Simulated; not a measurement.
**PaAs in the rocksalt structure**

Computed with an electronic-structure code (plane waves, PAW, 420 eV cutoff): PBE+U (U_eff = 3 eV on Pa 5f), scalar-relativistic, collinear spin, 8×8×8 k-mesh, Gaussian smearing of 0.05 eV. The datasets are the program's generated set soft_2.

```cif
data_structure
_symmetry_space_group_name_H-M 'P 1'
_symmetry_Int_Tables_number 1
_cell_length_a 4.1852
_cell_length_b 4.1852
_cell_length_c 4.1852
_cell_angle_alpha 60.000
_cell_angle_beta 60.000
_cell_angle_gamma 60.000
_cell_volume 51.84
loop_
_atom_site_label
_atom_site_type_symbol
_atom_site_fract_x
_atom_site_fract_y
_atom_site_fract_z
_atom_site_occupancy
Pa1 Pa 0.50000 0.50000 0.50000 1
As1 As 0.00000 0.00000 0.00000 1
```

The cell was built from a prototype; rock salt is the usual structure of such lanthanide and actinide compounds.

Magnetic state: ferromagnetic, site spin moments Pa 0.91 μB.

The geometry was relaxed with PBE+U and stays fixed; the gap of the first row includes a band path, the others are on their meshes. A negative pressure means that the level wants a smaller cell.

```
                        level  k-mesh  gap (eV)  P (GPa)  largest spin moment (μB)  f electrons (Löwdin)
PBE+U (U_eff = 3 eV on Pa 5f)   8×8×8     metal      0.1                      0.91                  1.47
```

Problem. Give the gap, the largest spin moment and the pressure for PBE+U (U_eff = 2 eV on Pa 5f) (8×8×8).

Solution. Gap zero (metallic), pressure -0.9 GPa, largest spin moment 0.90 μB.

Problem. What do the gap, the largest spin moment and the pressure become under PBE+U (U_eff = 6 eV on Pa 5f) (8×8×8)?

Solution. Gap zero (metallic), pressure 2.6 GPa, largest spin moment 0.93 μB.

**Why the levels differ.**

To first order a pressure P at this geometry moves the equilibrium volume by ΔV/V ≈ P/B0, with B0 = 99 GPa from PBE+U's equation of state: PBE+U (U_eff = 2 eV on Pa 5f) −0.89/98.9 = −0.9 %, about 25.7 Å³/atom; PBE+U (U_eff = 6 eV on Pa 5f) 2.57/98.9 = +2.6 %, about 26.6 Å³/atom (from 25.92). These are estimates, not relaxations.

From U = 2 to 6 eV on Pa the pressure goes from -0.9 to 2.6 GPa, the crystal stays metallic, and the largest spin moment goes from 0.90 to 0.93 μB. A larger U localises the open shell and takes it out of the bonding, so the cell wants to grow.

No row holds spin–orbit coupling, which matters for elements this heavy.

A U this large suits insulating oxides and halides; in metallic or weakly ionic compounds it tends to overlocalise the f shell and to swell the cell, often by several per cent. Moments, order and f weight that it makes in a metal aren't predictions. Only parallel moments were tried, so the real magnetic order may be another.

With a Hubbard U or exact exchange the result depends on the state in which the open shell ends, and a lower one can't be excluded.

Pressures are a third of the stress tensor's trace.

Cost: 10 of the runs behind this (inputs of 2 atoms) took 46 s to 1.7 min of wall time each (median 55 s), on 2 threads (processor not recorded). The program was a development build.
